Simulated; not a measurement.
SiO₂ — electric field gradients

The cell is a Materials Project structure (computed, not necessarily an observed phase) whose atoms were relaxed with PBE, the cell held.

```
Si O
1.0
     6.24589    3.60607    2.37085
    -6.24589    3.60607    2.37085
     0.00000   -7.21214    2.37085
Si O
6 12
Direct
  0.21169 0.72702 0.93759
  0.72702 0.93759 0.21169
  0.78831 0.27298 0.06241
  0.27298 0.06241 0.78831
  0.93759 0.21169 0.72702
  0.06241 0.78831 0.27298
  0.54037 0.23177 0.98062
  0.83749 0.15761 0.20169
  0.01938 0.45963 0.76823
  0.45963 0.76823 0.01938
  0.79831 0.16251 0.84239
  0.84239 0.79831 0.16251
  0.15761 0.20169 0.83749
  0.16251 0.84239 0.79831
  0.20169 0.83749 0.15761
  0.76823 0.01938 0.45963
  0.23177 0.98062 0.54037
  0.98062 0.54037 0.23177
```

Sites (sets of like atoms) are named by element and the number of their first atom in this list.

All values are calculated (DFT, r2SCAN, plane waves and PAW (field gradients read without the response of the frozen cores, which leaves them typically 4 to 6 % off), scalar-relativistic, 500 eV cutoff, Γ-centred 4×4×4 k-points, Fermi–Dirac smearing 0.02 eV), not measured.

C_Q = eQV_zz/h, which is 24.18 MHz for Q = 1 b and V_zz = 10²¹ V/m²; η = (V_xx − V_yy)/V_zz. Directions are in the Cartesian axes of the cell vectors above, for the atom listed; none is given where the gradient is under 0.02 or η is above 0.95.

**Question.** What field gradients does the calculation give at each kind of site?

**Answer.** 

```json
{"site": "Si", "first atom": "1", "first shell": "4 O at 1.62–1.63 Å", "V_zz (10²¹ V/m²)": "-0.62", "η": "0.07", "direction of V_zz (x, y, z)": "-0.24 0.89 0.38"}
{"site": "O7", "first atom": "7", "first shell": "2 Si at 1.62–1.63 Å, angle 146°", "V_zz (10²¹ V/m²)": "9.88", "η": "0.17", "direction of V_zz (x, y, z)": "0.60 0.20 0.77"}
{"site": "O8", "first atom": "8", "first shell": "2 Si at 1.62–1.63 Å, angle 144°", "V_zz (10²¹ V/m²)": "9.77", "η": "0.23", "direction of V_zz (x, y, z)": "-0.55 0.81 0.19"}
```

At O7 and O8 V_zz runs parallel to the line that joins its two neighbours (within 1°) in each case.

The largest force is 0.3 eV/Å, so the atoms aren't at the calculated equilibrium and relaxing them would move these values.

The run took 26 s of wall time (26 s of CPU time) and 1.6 GiB at its peak, on 1 thread of AMD EPYC 9R14 (Zen 4) (x86_64; 16 cores open to the job, memory cap 3.0 GiB, no GPU), a shared host with a load of 0.2 a core.
